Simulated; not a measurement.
Formation energy of CoP in the rocksalt structure

Level of theory: DFT, PBE, scalar-relativistic, collinear spin; plane waves to 420 eV with PAW datasets, 12×12×12 k-mesh, Gaussian smearing of 0.05 eV. The datasets are the program's generated set soft_2.

This is a trial structure; measured cells of the compound in the Crystallography Open Database are in space group Pnma.

The structure is cubic, space group Fm-3m (No. 225). Conventional cell: a = 4.620 Å, b = 4.620 Å, c = 4.620 Å, α = 90.00°, β = 90.00°, γ = 90.00°. Around Co (site symmetry m-3m) lie 6 P at 2.31 Å. P (site symmetry m-3m) has 6 Co at 2.31 Å as nearest neighbours. (Shells end 15 % past the nearest neighbour.)

The elements were computed in their standard states with the same datasets, cutoff and functional. Absolute energies hang on the potentials; compare differences alone.

Energy of the relaxed cell (2 atoms, smearing extrapolated to zero): -5881.941 eV. Elements, in eV/atom: Co -5126.152, P -755.674.

Problem. What is the formation energy?

Solution. [-5881.941 − (1 × -5126.152 + 1 × -755.674)] / 2 = -0.06 eV/atom, or -6 kJ per mole of atoms.

The value is for 0 K, without zero-point energy. A negative value shows stability against the elements alone, not against other compounds or structures.

The run behind this (2 atoms in its input, 3 SCF iterations) took 16 s on 2 threads of Arm Neoverse V1, with a peak memory of 0.37 GiB. Launch command: `dft run input.yaml --threads 2 --pin off --max-ram 2662MiB --backend cpu --events-out ev --progress --plain --runs-dir out`. The host was shared with other jobs. The program was a development build.
